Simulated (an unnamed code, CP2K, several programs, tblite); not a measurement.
Energy against volume for BaTe (wurtzite) (it has left that coordination), at fixed shape and fractional coordinates, computed by several methods (PBE and r2SCAN, where shown, with plane waves in the unnamed code); the cell shown is that of r2SCAN. With free coordinates or axes held, a curve is too stiff, and on another method's shape its minimum isn't the method's own volume. The symmetry is P6_3/mmc (No. 194, hexagonal); a = 5.972 Å, c = 7.004 Å in the conventional setting, 54.08 Å³ an atom. Ba is surrounded by 5 Te at 3.45–3.50 Å; Te is surrounded by 5 Ba at 3.45–3.50 Å. Computed, not measured; no magnetism was allowed, and whether the structure is a known phase isn't checked. Energies count from each curve's lowest point; fits are third-order Birch-Murnaghan.

```cif
data_structure
_symmetry_space_group_name_H-M 'P6_3/mmc'
_symmetry_Int_Tables_number 194
_cell_length_a 5.9722
_cell_length_b 5.9722
_cell_length_c 7.0037
_cell_angle_alpha 90.000
_cell_angle_beta 90.000
_cell_angle_gamma 120.000
_cell_volume 216.33
loop_
_atom_site_label
_atom_site_type_symbol
_atom_site_symmetry_multiplicity
_atom_site_Wyckoff_symbol
_atom_site_fract_x
_atom_site_fract_y
_atom_site_fract_z
_atom_site_occupancy
Ba1 Ba 2 d 0.33333 0.66667 0.75000 1
Te1 Te 2 c 0.33333 0.66667 0.25000 1
```

**Question.** PBE, on the shape of its own relaxed cell, gives
```
V (Å³/atom)  E (meV/atom)
     50.838         14.96
     52.461          3.55
     54.083          0.00
     55.706          3.17
     57.328         12.08
```
What equilibrium volume and bulk modulus follow?

**Answer.** V₀ = 54.09 Å³ an atom and B₀ = 22 GPa.

PBE/DZVP (CP2K), on the shape of the cell shown:
```tsv
V (Å³/atom)	E (meV/atom)
47.593	100.28
50.838	29.31
54.083	0.00
57.328	1.06
60.573	24.33
```
V₀ = 55.53 Å³ an atom and B₀ = 22 GPa.

light PBE (260 eV, its own mesh), on the shape of the cell shown:

| V (Å³/atom) | E (meV/atom) |
| --- | --- |
| 49.757 | 30.81 |
| 51.920 | 6.33 |
| 54.083 | 0.00 |
| 56.247 | 1.86 |
| 58.410 | 20.69 |
| 60.573 | 38.56 |

The points scatter about a smooth fit, as a low cutoff and a light mesh can make them, so no fit is quoted.

PBE/SZV (CP2K), on the shape of the cell shown:
```tsv
V (Å³/atom)	E (meV/atom)
47.593	280.74
50.838	143.42
54.083	60.07
57.328	15.81
60.573	0.00
```
The lowest point is an end point, so the minimum isn't bracketed.

**Question.** GFN2-xTB (tblite), on the shape of the cell shown, as a cluster of 32 atoms at the zone centre, gives
```
V (Å³/atom)  E (meV/atom)
     47.593          4.32
     50.838          0.00
     54.083          5.53
     57.328         19.14
     60.573         38.56
```
This method gives a far smaller gap than DFT in a full basis, or none.
What equilibrium volume and bulk modulus follow?

**Answer.** V₀ = 50.50 Å³ an atom and B₀ = 8 GPa.

No spin-orbit coupling is included; it can move band edges with weight on the heavy atoms by tenths of an eV.

Wall times, where recorded: PBE single point in the unnamed code (11 runs, 4 atoms), 0.68 to 3.6 s each on 2 threads. They ran on Arm Neoverse V2. Each time covers all that its run computed. The hosts were shared, and the unnamed code was a development build.
